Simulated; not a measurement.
Method: DFT PBE, scalar-relativistic, plane waves, PAW. Settings: cutoff 420 eV, Γ-centred meshes spaced at most about 0.3 Å⁻¹, and about 0.25 Å⁻¹ or finer for metals (2π included), Gaussian smearing. Spin is collinear in cells that carry moments; the others ran without spin or lost their moments.

All energies are static (0 K, no zero-point motion).

Task: Which of these relaxed structures of WCl₂F₂ is the lowest in energy?
1.
(no moments)
```
CELL_PARAMETERS angstrom
-1.66273 1.66273 8.24404
1.66273 -1.66273 8.24404
1.66273 1.66273 -8.24404
ATOMIC_POSITIONS crystal
W 0.00000 0.00000 0.00000
Cl 0.13851 0.13851 0.00000
Cl 0.86149 0.86149 0.00000
F 0.43619 0.43619 0.00000
F 0.56381 0.56381 0.00000
```

2.
(parallel moments up to 1.1 μB)
```
CELL_PARAMETERS angstrom
3.66589 0.00000 0.00000
-1.83294 3.17475 0.00000
0.00000 0.00000 8.03130
ATOMIC_POSITIONS crystal
W 0.00000 0.00000 0.00000
Cl 0.33333 0.66667 0.72663
Cl 0.66667 0.33333 0.27337
F 0.33333 0.66667 0.06249
F 0.66667 0.33333 0.93751
```

Result: 2. The other, cell 1, lies 124 meV/atom higher. Forms: cell 2 P-3m1; cell 1 I4/mmm. Counting Cl or F atoms around W (for each partner element, those within 1.25 times its shortest distance or 1.15 times the sum of covalent radii, where it is the nearest in units of that sum or under 1.3; a plus sign parts groups by distance over the sum of covalent radii): cell 2 has W 6+6; cell 1 has W 2+8. Both come from invented guesses. The lowest form computed isn't among them: it has space group I4/mmm (No. 139), 17.4 Å³/atom and lies 10 meV/atom below the best shown.

No dispersion correction is applied, so the spacing and binding between layers, chains or molecules are poorly described (P-3m1, I4/mmm), and this can change margins and order among such cells. These runs have no spin–orbit coupling, which can matter for W. A magnetic state wasn't ruled out in cells without spin, among them I4/mmm. The magnetic state reached may not be the lowest. Cells relaxed within their symmetry can be saddle points. Some types were kept out of the candidates beforehand, so the set may lack a known form.
